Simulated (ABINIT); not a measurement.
Cu3N:

```xyz
4
Lattice="3.8200 0.0000 0.0000 0.0000 3.8200 0.0000 0.0000 0.0000 3.8200" Properties=species:S:1:pos:R:3 pbc="T T T"
Cu    1.9100    0.0000    0.0000
Cu    0.0000    1.9100    0.0000
Cu    0.0000    0.0000    1.9100
N     0.0000    0.0000    0.0000
```

The cell was built by a generator and needn't be a form met in nature.

| Property | Result |
| --- | --- |
| Program | ABINIT 10.8.3 (patched build) |
| Task | relaxation of cell and atoms |
| Functional | PBEsol |
| Potentials or basis | PseudoDojo NC SR PBEsol v0.4.1 standard |
| Cutoff | 1252 eV |
| k mesh | 8 × 8 × 8 |
| Occupations | fermi-dirac, width 0.05 eV |
| Spin | no spin polarisation |

At the start: pressure -5.2 GPa; volume 13.94 Å³/atom.

**Question.** Where does the relaxation end?

**Answer.** Over 4 steps the energy falls by 9.9 meV/atom and the volume is 13.35 Å³/atom (-4.2 %); space group Pm-3m (No. 221, to 0.05 Å).

Step by step:
```csv
step,energy change (eV),largest force (eV/Å),pressure (GPa),volume (Å³)
1,0.0000,0.0000,-5.20,55.74
2,-0.0237,0.0000,-3.38,54.86
3,-0.0394,0.0000,0.23,53.31
4,-0.0395,0.0000,-0.01,53.41
```

Final structure:
```
Cu N
1.0
     3.76592    0.00000    0.00000
     0.00000    3.76592    0.00000
     0.00000    0.00000    3.76592
Cu N
3 1
Cartesian
  1.8830 0.0000 0.0000
  0.0000 1.8830 0.0000
  0.0000 0.0000 1.8830
  0.0000 0.0000 0.0000
```

Caveat: the run has no spin polarisation.

The PBEsol cell relaxation behind this (4 atoms in its input) took 24 min of wall time on one thread of AMD EPYC 7R43 (Zen 3). The command was `abinit run.abi > log 2>&1`. The host was shared, so the time is rough.
